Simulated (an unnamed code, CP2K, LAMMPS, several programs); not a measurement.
Energy against volume for CdHg₃Te₄, ordered on the zincblende lattice (I-42m) with 8 atoms a cell, at fixed shape and fractional coordinates, computed by several methods (PBE and r2SCAN, where shown, with plane waves in the unnamed code); the cell shown is that of r2SCAN. With free coordinates or axes held, a curve is too stiff, and on another method's shape its minimum isn't the method's own volume. The symmetry is I-42m (No. 121, tetragonal); conventional cell a = 6.569 Å, c = 13.141 Å, 35.45 Å³ an atom. Cd has 4 Te at 2.84 Å; Te has 1 Cd at 2.84 Å and 3 Hg at 2.85 Å; Hg has 4 Te at 2.85 Å. Note: simulated data, non-magnetic, for a generated structure that need not be the stable one. Energies count from each curve's lowest point; fits are third-order Birch-Murnaghan.

```
Cd Te Hg
1.0
    -3.28471    3.28471    6.57074
     3.28471   -3.28471    6.57074
     3.28471    3.28471   -6.57074
Cd Te Hg
1 4 3
Direct
  0.00000 0.00000 0.00000
  0.37439 0.37439 0.49923
  0.12484 0.62561 0.00000
  0.87516 0.87516 0.50077
  0.62561 0.12484 0.00000
  0.75000 0.25000 0.50000
  0.50000 0.50000 0.00000
  0.25000 0.75000 0.50000
```

PBE, on the shape of its own relaxed cell:
```tsv
V (Å³/atom)	E (meV/atom)
34.431	16.55
35.530	4.00
36.629	0.00
37.728	3.11
38.826	12.16
```
V₀ = 36.66 Å³ an atom and B₀ = 34 GPa.

r2SCAN, on the shape of its own relaxed cell:

| V (Å³/atom) | E (meV/atom) |
| --- | --- |
| 33.320 | 18.15 |
| 34.383 | 4.34 |
| 35.447 | 0.00 |
| 36.510 | 3.65 |
| 37.574 | 14.01 |

V₀ = 35.46 Å³ an atom and B₀ = 40 GPa.

Q: PBE/DZVP (CP2K), on the shape of the cell shown, gives
```tsv
V (Å³/atom)	E (meV/atom)
31.193	150.17
33.320	55.13
35.447	9.96
37.574	0.00
39.701	14.75
```
What equilibrium volume and bulk modulus follow?

A: V₀ = 37.25 Å³ an atom and B₀ = 34 GPa.

CdTeZnSeHgS0.sw (LAMMPS), on the shape of its own relaxed cell:
```
V (Å³/atom)  E (meV/atom)
     31.743         17.50
     32.756          4.19
     33.769          0.00
     34.782          3.86
     35.795         14.82
```
V₀ = 33.77 Å³ an atom and B₀ = 42 GPa.

PBE/SZV (CP2K), on the shape of the cell shown:
```
V (Å³/atom)  E (meV/atom)
     31.193        246.49
     33.320        111.65
     35.447         35.87
     37.574          2.54
     39.701          0.00
```
The lowest point is an end point, so the minimum isn't bracketed.

Wall time of the runs with 8 atoms in the input, where recorded: PBE single point in the unnamed code (5 runs), 6 to 6.7 s each on 2 threads; r2SCAN single point in the unnamed code (5 runs), 13 to 14 s each on 2 threads. They ran on Intel Xeon 6975P-C (Granite Rapids). Each time covers all that its run computed. The hosts were shared, so the times are rough. The unnamed code was a development build.
